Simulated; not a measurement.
Level of theory: DFT PBE, scalar-relativistic, plane waves, PAW. Settings: cutoff 420 eV, Γ-centred meshes spaced at most about 0.3 Å⁻¹, and about 0.25 Å⁻¹ or finer for metals (2π included), Gaussian smearing. No spin polarisation.

Each guess is relaxed in cell and atoms at zero pressure, on a coarse mesh first where it starts far from rest and then on a converged one. The steps can't lower the symmetry of the start, but it can rise. Energies are static (0 K, no zero-point motion).

Two unrelaxed guesses for SiTe5:

A.

```yaml
crystal:
  lattice:
    - [3.81194, 0.00000, 0.00000]
    - [-1.90597, 3.30124, 0.00000]
    - [0.00000, 0.00000, 19.05952]
  atoms:
    - { symbol: Si, position: [0.66667, 0.33333, 0.00000] }
    - { symbol: Te, position: [0.00000, 0.00000, 0.84119] }
    - { symbol: Te, position: [0.66667, 0.33333, 0.66848] }
    - { symbol: Te, position: [0.00000, 0.00000, 0.50000] }
    - { symbol: Te, position: [0.66667, 0.33333, 0.33152] }
    - { symbol: Te, position: [0.00000, 0.00000, 0.15881] }
```

B.

```yaml
crystal:
  lattice:
    - [0.00000, 4.45787, 4.45787]
    - [4.45787, 0.00000, 4.45787]
    - [4.45787, 4.45787, 0.00000]
  atoms:
    - { symbol: Si, position: [0.00000, 0.00000, 0.00000] }
    - { symbol: Te, position: [0.37605, 0.87186, 0.37605] }
    - { symbol: Te, position: [0.37605, 0.37605, 0.37605] }
    - { symbol: Te, position: [0.75000, 0.75000, 0.75000] }
    - { symbol: Te, position: [0.87186, 0.37605, 0.37605] }
    - { symbol: Te, position: [0.37605, 0.37605, 0.87186] }
```

Question: Which guess leads to the lower structure, and by how much?

Answer: A ends lower, by 0.52 eV/atom. A: P-6m2 at 40.0 Å³/atom → P-6m2 at 28.6 Å³/atom; B: F-43m at 29.5 Å³/atom → F-43m at 29.4 Å³/atom. Counting Te atoms around Si (those within 1.25 times the shortest such distance or 1.15 times the sum of covalent radii, 1.27 where that leaves under three; the shortest distance is added where it exceeds 1.18 times the sum of covalent radii), the end of A has Si 6 and the end of B has Si 16 from 3.7 Å. End of A. Conventional cell: a = 3.921 Å, c = 12.908 Å. Si is surrounded by 6 Te at 2.88 Å; Te on a site of symmetry 3m is surrounded by 3 Si at 2.88 Å and 3 Te at 3.35 Å; Te on a second site of symmetry 3m has 3 Te at 3.16 Å and 3 Te at 3.35 Å; 1 more site not described. End of B. Conventional cell: a = 8.899 Å. Si has 16 Te at 3.69–3.85 Å (long against covalent radii, as for large ions); around Te on a site of symmetry 3m lie 6 Te at 3.14–3.16 Å, 3 Te at 3.69 Å and 3 Si at 3.69 Å; around Te on a site of symmetry -43m lie 12 Te at 3.69 Å and 4 Si at 3.85 Å.

Ends held by symmetry can be saddle points. Even the lowest of the cells shown lies +0.24 eV/atom against the elements. These runs have no spin–orbit coupling, which can matter for Te. Some structure types and database cells were kept out of the candidates from the start, so a known form may be missing.
